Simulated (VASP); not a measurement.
VASP 6.6.1 run: BaF2

INCAR

```
NELM = 120
NBANDS = 19
LASPH = .TRUE.
ISMEAR = -1
ENCUT = 520
LWAVE = .FALSE.
EDIFF = 1E-7
PREC = Accurate
IBRION = -1
LCHARG = .FALSE.
LREAL = .FALSE.
METAGGA = MBJ
SIGMA = 0.02
NSW = 0
ISIF = 2
```

KPOINTS

```
KPOINTS created by Atomic Simulation Environment
0
Gamma
8 8 8
0 0 0
```

POSCAR

```
Ba F
 1.0000000000000000
     0.0000000000000000    3.1900786851000000    3.1900786851000000
     3.1900786851000000    0.0000000000000000    3.1900786851000000
     3.1900786851000000    3.1900786851000000    0.0000000000000000
 Ba  F
   1   2
Cartesian
  0.0000000000000000  0.0000000000000000  0.0000000000000000
  1.5950393425500000  1.5950393425500000  1.5950393425500000
  4.7851180276500003  4.7851180276500003  4.7851180276500003
```

The recommended PBE PAW datasets give the neutral cell 24 valence electrons.

Command

```
mpirun -np 1 vasp_std
```

OSZICAR

```
N       E                     dE             d eps       ncg     rms          rms(c)
DAV:   1     0.576330524365E+03    0.57633E+03   -0.12816E+04  1102   0.117E+03
DAV:   2     0.414953507616E+03   -0.16138E+03   -0.15667E+03  1413   0.260E+02
DAV:   3     0.406790487567E+03   -0.81630E+01   -0.81216E+01  1395   0.594E+01
DAV:   4     0.406638231257E+03   -0.15226E+00   -0.15190E+00  1411   0.712E+00
DAV:   5     0.406634521457E+03   -0.37098E-02   -0.37094E-02  1259   0.864E-01    0.715E+00
DAV:   6     0.406154785132E+03   -0.47974E+00   -0.15693E+01  1217   0.399E+01    0.440E+00
DAV:   7     0.406832736057E+03    0.67795E+00   -0.78071E-01  1159   0.599E+00    0.271E+00
DAV:   8     0.409499668081E+03    0.26669E+01   -0.51097E+00  1126   0.182E+01    0.352E+00
DAV:   9     0.403420158211E+03   -0.60795E+01   -0.44916E+01  1189   0.550E+01    0.505E+00
DAV:  10     0.405034611953E+03    0.16145E+01   -0.19674E+01  1169   0.359E+01    0.363E+00
...
DAV: 112     0.417181719466E+03    0.16821E+02   -0.98432E+01  1118   0.725E+01    0.313E+00
DAV: 113     0.382409567815E+03   -0.34772E+02   -0.16341E+02  1414   0.110E+02    0.109E+01
DAV: 114     0.420224488697E+03    0.37815E+02   -0.35246E+02  1157   0.258E+02    0.232E+00
DAV: 115     0.414574382040E+03   -0.56501E+01   -0.54986E+01  1102   0.850E+01    0.377E+00
DAV: 116     0.414867931480E+03    0.29355E+00   -0.17779E+01  1190   0.288E+01    0.360E+00
DAV: 117     0.417297468758E+03    0.24295E+01   -0.11806E+01  1102   0.275E+01    0.204E+00
DAV: 118     0.407714282801E+03   -0.95832E+01   -0.55157E+01  1236   0.691E+01    0.550E+00
DAV: 119     0.417100030342E+03    0.93857E+01   -0.34696E+01  1110   0.435E+01    0.255E+00
DAV: 120     0.395196379116E+03   -0.21904E+02   -0.10390E+02  1310   0.878E+01
   1 F= 0.39519638E+03 E0= 0.39519638E+03  d E =-.121757E-10
```

Standard output (part)

```
POSCAR found type information on POSCAR BaF
 POSCAR found :  2 types and       3 ions
 LDA part: xc-table for (None), standard interpolation
 POSCAR, INCAR and KPOINTS ok, starting setup
 WAVECAR not read
 entering main loop
|     The electronic self-consistency was not achieved in the given           |
|     number of steps (NELM). The forces and other quantities evaluated       |
|     might not be reliable so examine the results carefully. If you find     |
|     spurious results, we suggest increasing NELM, if you were close to      |
|     convergence or switching to a different ALGO or adjusting the           |
|     density mixing parameters otherwise.                                    |
```

It didn't converge.

The run took about 5.7 min on one core of a shared host (Intel Xeon Platinum 8488C) and held 0.22 GiB at most.
